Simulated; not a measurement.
TiBr₂, before and after

The guess for TiBr₂ was made by a generator: random cell by space group and Wyckoff sites (P-6m2, No. 187). Lengths were set from tabulated atomic sizes, so they are only a guess.

start.cif

```cif
data_structure
_symmetry_space_group_name_H-M 'P-6m2'
_symmetry_Int_Tables_number 187
_cell_length_a 5.0158
_cell_length_b 5.0158
_cell_length_c 4.6740
_cell_angle_alpha 90.000
_cell_angle_beta 90.000
_cell_angle_gamma 120.000
_cell_volume 101.84
loop_
_atom_site_label
_atom_site_type_symbol
_atom_site_symmetry_multiplicity
_atom_site_Wyckoff_symbol
_atom_site_fract_x
_atom_site_fract_y
_atom_site_fract_z
_atom_site_occupancy
Ti1 Ti 1 e 0.66667 0.33333 0.00000 1
Br1 Br 2 g 0.00000 0.00000 0.73964 1
```

Theory: DFT PBE, scalar-relativistic, plane waves, PAW. Cutoff 420 eV, Gaussian smearing, Γ-centred meshes. Cell and atoms relax first on a coarse mesh and then on a converged one. In between, the cell is made exact in the group found at 0.06 Å. The steps can't lower the symmetry of their start. Collinear spin, starting moments Ti 1.0 μB; they died out on the coarse mesh, so the last step has no spin.

end.cif

```cif
data_structure
_symmetry_space_group_name_H-M 'P-6m2'
_symmetry_Int_Tables_number 187
_cell_length_a 3.4688
_cell_length_b 3.4688
_cell_length_c 7.9179
_cell_angle_alpha 90.000
_cell_angle_beta 90.000
_cell_angle_gamma 120.000
_cell_volume 82.51
loop_
_atom_site_label
_atom_site_type_symbol
_atom_site_symmetry_multiplicity
_atom_site_Wyckoff_symbol
_atom_site_fract_x
_atom_site_fract_y
_atom_site_fract_z
_atom_site_occupancy
Ti1 Ti 1 e 0.66667 0.33333 0.00000 1
Br1 Br 2 g 0.00000 0.00000 0.78649 1
```

The symmetry stays P-6m2 (No. 187). The volume per atom shrinks by 19.0 %, from 33.9 to 27.5 Å³. The shortest distance goes from 2.24 Å (Br–Br) to 2.62 Å (Ti–Br). The ratio c/a of the conventional cell changes by a factor of 2.45. The energy falls by about 2.4 eV/atom (the start's value is from the coarse mesh).

```yaml
Volume_per_atom: 27.5 Å³
Density: 4.2 g/cm³
Formation_energy: −1.131 eV/atom
Gap_on_the_12×12×4_mesh_of_the_3-atom_cell: 0.73 eV
```

Formation energies are uncorrected and refer to the elements' standard structures at the same level. The references include crystalline Br. It lies below the elements, which doesn't yet make it stable against other compounds or structures.

The last run used Gaussian smearing of 0.02 eV. No dispersion correction is applied, so the spacing and binding between layers, chains or molecules are poorly described. The reference form of Br is held partly by dispersion forces, which this level lacks. Symmetry constrained the relaxation, so the result can be a saddle point. In all, the 3 runs took 4.1 min on 1 thread of Arm Neoverse V2, with other jobs on the host.
